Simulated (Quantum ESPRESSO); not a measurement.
Crystal: CuO.

```
Cu O
1.0
     0.00000    2.32725    2.32725
     2.32725    0.00000    2.32725
     2.32725    2.32725    0.00000
Cu O
1 1
Direct
  0.00000 0.00000 0.00000
  0.25000 0.25000 0.25000
```

Measurements of this composition are mostly on another form, of space group No. 15.

Base run:

```yaml
Program: Quantum ESPRESSO 7.5
Functional: PBE
Potentials_or_basis: SSSP 1.3 efficiency PBE
Cutoff: 748 eV
Density_cutoff: 5987 eV
k_mesh: 10 × 10 × 10
Occupations: fermi-dirac, width 0.05 eV
Spin: no spin polarisation
Hubbard_terms: Cu d U = 6 eV
```

Its results: band gap on the k mesh none (metal or under the smearing width); pressure -7.4 GPa.

Problem. The run is repeated on the same cell with these changes: hubbard terms from Cu d U = 6 eV to none. What comes out?

Solution. Band gap on the k mesh none (metal or under the smearing width); pressure -9.8 GPa.

Caveats: an odd number of electrons without spin polarisation forces a metal; a magnetic or distorted state may lie lower; the run has no spin polarisation; U without spin polarisation on a metal has little footing (some runs); semilocal functionals often make such compounds metallic where correlation or magnetic order opens a gap, which also shifts bond lengths (some runs).

Cost: of two timed runs behind this (inputs of 2 atoms), the shorter needed 50 s of wall time and the longer 58 s, on one thread of Intel Xeon Platinum 8259CL (Skylake/Cascade Lake). The hosts were shared with other jobs.
